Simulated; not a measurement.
**What DFT gives for VF₂**

```
CELL_PARAMETERS angstrom
4.85986 0.00000 0.00000
0.00000 4.85986 0.00000
0.00000 0.00000 3.19464
ATOMIC_POSITIONS crystal
V 0.00000 0.00000 0.00000
V 0.50000 0.50000 0.50000
F 0.30400 0.30400 0.00000
F 0.69600 0.69600 0.00000
F 0.80400 0.19600 0.50000
F 0.19600 0.80400 0.50000
```

Method: PBEsol, with U_eff = 4.33 eV on V d (all-electron-ortho-atomic projectors), collinear spin; PAW, plane waves to 420 eV, 5×5×7 Γ-centred mesh, fermi-dirac occupations (width 0.0463 eV), atoms fixed.

Magnetic state (reached from a saved solution, and it need not be the lowest): V1 down, V2 down.

**Question.** Give the Bader charges.

**Answer.** Bader charges in e: V +1.62, F -0.81. In the mean V gives up most and F takes most.

**Question.** What do density and ELF say about some of the short contacts?

**Answer.** V–F at 2.09 Å: least valence density 0.36 e/Å³ and ELF 0.04 there. Both are smooth PAW fields, read partly inside the augmentation spheres.

**Question.** What is the character of the valence top and the conduction bottom?

**Answer.** Within 0.7 eV of the edges, the states project mainly on V d (79 %) and F p (20 %) below the gap and on V s (71 %) and F s (19 %) above it.

**Question.** Are the atoms at rest?

**Answer.** Nearly at rest: the largest force is 0.009 eV/Å.

**Question.** Metal or insulator? Give the gap.

**Answer.** The gap is 2.35 eV, direct at the points sampled.

Origin: a known structure type with other elements, at an estimated volume, so it need not be a known compound.

It took 38 s on 2 threads of Intel(R) Xeon(R) 6975P-C (Granite Rapids) (shared host), peak memory 0.76 GiB, starting from a saved density. The time holds forces, stress, Bader, DOS, bands, ELF.
